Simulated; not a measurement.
Computed properties of In3Sb2N (ordering on zincblende)

All numbers come from an electronic-structure code. Simulation only: non-magnetic, and no claim that this is the phase found in nature.

In3Sb2N, ordered on the zincblende lattice (Imm2) with 6 atoms a cell, relaxed with r2SCAN. It is orthorhombic, Imm2 (No. 44); a = 4.211 Å, b = 12.906 Å, c = 5.997 Å in the conventional setting, 27.16 Å³ an atom. N has 4 In at 2.16–2.34 Å; In has 2 N at 2.34 Å and 2 Sb at 2.84 Å; Sb has 4 In at 2.80–2.84 Å; In has 1 N at 2.16 Å and 3 Sb at 2.80–2.84 Å.

```
N In Sb
1.0
    -2.10563    6.45315    2.99842
     2.10563   -6.45315    2.99842
     2.10563    6.45315   -2.99842
N In Sb
1 3 2
Cartesian
  0.0000 0.0000 0.0239
  2.1056 0.0000 1.0416
  2.1056 4.6917 1.7667
  0.0000 1.7614 4.7651
  0.0000 4.3453 -0.0507
  0.0000 8.5610 -0.0507
```

Relaxed lattice by functional, symmetry kept:
```tsv
functional	k mesh	a (Å)	b (Å)	c (Å)	volume (Å³/atom)
PBE	8×8×8	4.253	13.059	6.069	28.09
r2SCAN	6×6×6	4.211	12.906	5.997	27.16
```

Gaps on the r2SCAN cell, each the least over its mesh and the special points:

| level | k mesh | gap (eV) | kind | edges | least direct gap (eV) | rough cost |
| --- | --- | --- | --- | --- | --- | --- |
| PBE | 8×8×8 | none (overlap 0.29) | – | – | – | 110 core-seconds |
| PBE+SOC | 8×8×8 | none (overlap 0.21) | – | – | – | 14 core-minutes |
| r2SCAN | 8×8×8 | none (overlap 0.40) | – | – | – | 2.5 core-minutes |

All runs use a smearing of 0.02 eV.
Wave cutoffs: 420 eV, 500 eV (r2SCAN).
Costs come from shared machines and give only the order; PBE's includes the band path. The runs had 4 threads of Arm Neoverse V1 (shared host).

r2SCAN gives no gap: the lowest nominally empty band dips 0.40 eV below the top of the last filled one (its bottom at Λ₀, the top at Γ–X (0.75 of the way from Γ)), so the cell is a metal or semimetal at this level. With PBE+SOC the bands overlap by 0.21 eV (counted from 1, band 74 peaks at Γ–X (0.75 of the way from Γ) and band 75 bottoms out at Γ–R (0.25 of the way from Γ)): no gap.

No level opens a gap, but no hybrid is among them, and semilocal functionals can close a real gap.

Only the levels marked +SOC include spin-orbit coupling.
